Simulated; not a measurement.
Method: DFT PBE, scalar-relativistic, plane waves, PAW. All cells share a 420 eV cutoff and Γ-centred k meshes spaced about 0.3 Å⁻¹ or finer (0.25 for metals, 2π included). No spin polarisation. Cell and atoms relax within the symmetry of the start, first on a coarse mesh.

One candidate of a structure search for ZrNb₂B₄ was a cell proposed by chemical analogy (Imm2), with a guessed size:

```
Zr Nb B
1.0
    -1.59000    1.66500    7.20000
     1.59000   -1.66500    7.20000
     1.59000    1.66500   -7.20000
Zr Nb B
1 2 4
Direct
  0.18000 0.18000 0.00000
  0.82000 0.82000 0.00000
  0.00000 0.50000 0.50000
  0.44400 0.94400 0.50000
  0.55600 0.05600 0.50000
  0.62500 0.62500 0.00000
  0.37500 0.37500 0.00000
```

Question: What does it relax into?

Answer: It goes from Imm2 at 10.9 Å³/atom to Imm2 at 11.0 Å³/atom. Conventional cell: a = 3.165 Å, b = 3.381 Å, c = 14.425 Å. Around Zr lie 6 B at 2.47–2.48 Å, 1 B at 2.65 Å, 6 Nb at 3.02–3.13 Å and 2 Zr at 3.17 Å; around Nb on its first site lie 6 B at 2.37–2.42 Å, 1 B at 2.83 Å, 4 Zr at 3.02 Å and 4 Nb at 3.02–3.17 Å; Nb on its second site is surrounded by 12 B at 2.48–2.51 Å, 4 Nb at 3.02–3.17 Å and 2 Zr at 3.13 Å; around B on its first site lie 3 B at 1.81–1.85 Å and 6 Nb at 2.37–2.49 Å; 3 more sites not described.

```xyz
7
Lattice="-1.5826 1.6904 7.2127 1.5826 -1.6904 7.2127 1.5826 1.6904 -7.2127" Properties=species:S:1:pos:R:3 pbc="T T T"
Zr    0.0000    0.0000    2.6919
Nb    0.0000    0.0000   11.8397
Nb    0.0000    1.6904    7.2033
B     1.5826    0.0000    6.2926
B     0.0000    1.6904    0.8931
B     0.0000    0.0000    9.0129
B     0.0000    0.0000    5.3426
```

Question: Compare it with the best structure found for ZrNb₂B₄ at this level.

Answer: It lies 68 meV/atom above the lowest cell, which is no proven ground state. Space group Immm (No. 71), orthorhombic, a = 3.178 Å, b = 3.387 Å, c = 14.246 Å. Zr is surrounded by 12 B at 2.50–2.55 Å, 4 Nb at 3.09 Å and 2 Zr at 3.18 Å; Nb has 7 B at 2.41–2.56 Å, 4 Nb at 2.95 Å and 2 Zr at 3.09 Å; around B on its first site lie 3 B at 1.86–1.87 Å, 2 Nb at 2.41 Å and 4 Zr at 2.50 Å; B on its second site has 2 B at 1.86 Å, 5 Nb at 2.44–2.56 Å and 2 Zr at 2.55 Å. Counting B atoms around Nb and Zr (those within 1.25 times the shortest such distance or 1.15 times the sum of covalent radii, 1.27 where that leaves under three; a plus sign parts nearer from farther groups; a slash parts the counts of unlike sites), the guess's end has Zr 7, Nb 6+1/12 and the lowest cell has Zr 12, Nb 7. The guess's end and the lowest cell both hold B–B chains. The lowest cell has 11.0 Å³/atom and no gap on its mesh; the guess's end has none either. The guess's end came back after random moves of its atoms, so it may be a metastable form.

Trial moments fell under 0.15 μB along the way in Imm2; another start might hold them. Some structure types and database cells were kept out of the candidates from the start, so a known form may be missing.

Wall time of the runs with 7 atoms in the input, where recorded: PBE single point, 60 s; PBE cell relaxation (3 runs), 79 s to 6.4 min each. They ran on one thread of Intel Xeon Platinum 8488C (Sapphire Rapids). Launch command: `dft run input.yaml --threads 1 --pin off --max-ram 2560MiB --backend cpu --events-out ev --progress --plain --runs-dir out`. The times give a sense of scale, and aren't a controlled comparison. The hosts were shared with other jobs. The program was a development build.
